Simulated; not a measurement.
Crystal: CrN.

```
Cr N
1.0
     2.50869    0.00000    0.00000
     0.00000    2.50869    0.00000
     0.00000    0.00000    2.50869
Cr N
1 1
Cartesian
  1.2543 1.2543 1.2543
  0.0000 0.0000 0.0000
```

The cell was built by a generator and needn't be a form met in nature.

```yaml
Program: an electronic-structure code
Task: relaxation of cell and atoms
Functional: r2SCAN
Potentials_or_basis: built-in PAW
Cutoff: "500 eV (not typed: the program's choice for these potentials)"
k_mesh: 11 × 11 × 11
Occupations: fermi-dirac, width 0.05 eV
Spin: collinear spin, ferromagnetic start
Starting_moments: "[3.0, 0.0] μB"
Hubbard_terms: Cr d U = 3 eV
```

At the start: volume 7.89 Å³/atom.

Q: Where does the relaxation end?

A: It ends after 9 steps and the volume is 9.76 Å³/atom (+23.6 %); space group Pm-3m (No. 221, to 0.05 Å); moment 3.00 μB per cell.

The path:
```
step  energy change (eV)  largest force (eV/Å)  volume (Å³)
   1              0.0000                0.0000        15.79
   2             -0.3933                0.0000        17.40
   3             -0.5205                0.0000        18.80
   4             -0.5332                0.0000        19.53
   5             -0.5333                0.0000        19.50
   6             -0.5377                0.0000        19.50
   7             -0.5377                0.0000        19.52
   8             -0.5377                0.0000        19.52
   9             -0.5377                0.0000        19.52
```

Final structure:
```
CELL_PARAMETERS angstrom
2.69233 0.00000 0.00000
0.00000 2.69233 0.00000
0.00000 0.00000 2.69233
ATOMIC_POSITIONS crystal
Cr 0.50000 0.50000 0.50000
N 0.00000 0.00000 0.00000
```

Caveat: the magnetic or orbital state may not be the lowest; the electronic state changed during the relaxation; the volume moved by over 15 %; the plane-wave basis is chosen anew once the cell has moved, so the energies of steps on either side of that aren't comparable; a cell with one magnetic atom can't hold antiferromagnetic order, which such compounds often take; the PAW data sets come from PBE, with cores solved anew for the run's functional, which leaves a small shift of forces and pressure.

Timing: the r2SCAN+U cell relaxation behind this (2 atoms in its input) took 51 s (wall time) on 2 threads of Arm Neoverse V2, with a peak memory of 0.6 GiB. Command: `dft run input.yaml --threads 2 --pin off --max-ram 5632MiB --backend cpu --events-out ev --progress --plain --runs-dir out`. The host was shared, so the time is rough. The program was a development build.
